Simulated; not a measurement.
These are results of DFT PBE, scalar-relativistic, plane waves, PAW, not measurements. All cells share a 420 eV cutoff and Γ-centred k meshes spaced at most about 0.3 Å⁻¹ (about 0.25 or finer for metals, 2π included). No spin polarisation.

These are static total energies at zero pressure.

Problem. Which of these relaxed structures of Si₂P₃ is the lowest in energy?
A.

```
Si P
1.0
     1.78612    1.03122    7.61626
    -1.78612    1.03122    7.61626
     0.00000   -2.06243    7.61626
Si P
2 3
Cartesian
  0.0000 0.0000 12.0430
  0.0000 0.0000 16.1844
  0.0000 0.0000 9.8050
  0.0000 0.0000 5.4777
  0.0000 0.0000 22.5191
```

B.

```
Si P
1.0
    -1.72709    5.45188    2.68064
     1.72709   -5.45188    2.68064
     1.72709    5.45188   -2.68064
Si P
2 3
Direct
  0.84106 0.00734 0.83372
  0.17361 0.00734 0.16628
  0.89401 0.23754 0.65646
  0.58108 0.23754 0.34354
  0.26025 0.26025 0.00000
```

Solution. B. The other, A, lies 33 meV/atom higher. Forms: B Imm2; A R3m. Counting P atoms around Si (those within 1.25 times the shortest such distance or 1.15 times the sum of covalent radii; a slash parts the counts of unlike sites): B has Si 4; A has Si 4/6. Both come from invented guesses. The lowest form computed isn't among them: it has space group P-3m1 (No. 164), 24.2 Å³/atom and lies 106 meV/atom below the best shown.

Weakly bound directions are ill-defined at this level, which has no dispersion term (R3m), and this can change margins and order among such cells. In Imm2, R3m an odd number of electrons in the primitive cell allows no gap without spin; a larger cell or a magnetic state could open one. Cells relaxed within their symmetry can be saddle points. Some candidate types were left out of the draw beforehand, so a known form may be missing.
